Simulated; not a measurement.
Theory: DFT PBE, scalar-relativistic, plane waves, PAW. Cutoff 420 eV, Γ-centred meshes of about 0.25 Å⁻¹ or finer for metals and 0.3 Å⁻¹ for insulators (2π included), Gaussian smearing. No spin polarisation.

All energies are static (0 K, no zero-point motion).

Two forms of Hf₇Cl were relaxed alike.

A.

```
CELL_PARAMETERS angstrom
3.21610 0.00000 0.00000
-1.60805 2.78522 0.00000
0.00000 0.00000 19.30391
ATOMIC_POSITIONS crystal
Hf 0.33333 0.66667 0.89138
Hf 0.33333 0.66667 0.10862
Hf 0.33333 0.66667 0.63052
Hf 0.00000 0.00000 0.50000
Hf 0.00000 0.00000 0.23653
Hf 0.33333 0.66667 0.36948
Hf 0.00000 0.00000 0.76347
Cl 0.00000 0.00000 0.00000
```

B.

```
CELL_PARAMETERS angstrom
6.48085 0.00000 0.00000
0.00000 6.48085 0.00000
0.00000 0.00000 4.23478
ATOMIC_POSITIONS crystal
Hf 0.00000 0.50000 0.50000
Hf 0.50000 0.00000 0.50000
Hf 0.74301 0.74301 0.00000
Hf 0.25699 0.25699 0.00000
Hf 0.25699 0.74301 0.00000
Hf 0.74301 0.25699 0.00000
Hf 0.50000 0.50000 0.50000
Cl 0.00000 0.00000 0.50000
```

**Question.** Which would you expect to be lower, and how large is the difference?

**Answer.** A is lower, by 273 meV/atom. A has space group P-6m2 (No. 187), 21.6 Å³/atom and no gap on its mesh; B has space group P4/mmm (No. 123), 22.2 Å³/atom and no gap. Counting Hf atoms around Cl (those within 1.25 times the shortest such distance or 1.15 times the sum of covalent radii, 1.27 where that leaves under three), A has Cl 6 and B has Cl 12. In A, Hf on a site of symmetry 3m has 3 Cl at 2.80 Å and 9 Hf at 3.09–3.22 Å; around Hf on a second site of symmetry 3m lie 12 Hf at 3.13–3.22 Å; Cl is surrounded by 6 Hf at 2.80 Å and 6 Cl at 3.22 Å; 2 more sites not described. In B, around Hf on a site of symmetry mmm lie 10 Hf at 3.12–3.24 Å and 2 Cl at 3.24 Å; Hf on a site of symmetry m2m is surrounded by 10 Hf at 3.07–3.33 Å and 2 Cl at 3.17 Å; Cl has 12 Hf at 3.17–3.24 Å; 1 more site not described. Both come from trial cells of a structure search.

These runs have no spin–orbit coupling, which can matter for Hf. A magnetic state wasn't ruled out in cells without spin, among them P-6m2, P4/mmm. With atoms moved at random, A came back. B had no clear such test and can be a saddle point.

Wall-clock times, where recorded: PBE cell relaxation (2 runs, 8 atoms), 2 to 2.1 min each on one thread; PBE phonon run, 6.3 min on 3 threads. They ran on AMD EPYC 9R45 (Zen 5). Launch command of the longest: `dft run input.yaml --threads 3 --pin off --max-ram 7680MiB --backend cpu --events-out ev --progress --plain --runs-dir out`. This isn't a like-for-like benchmark. The hosts were shared, so the times are rough. The program was a development build.
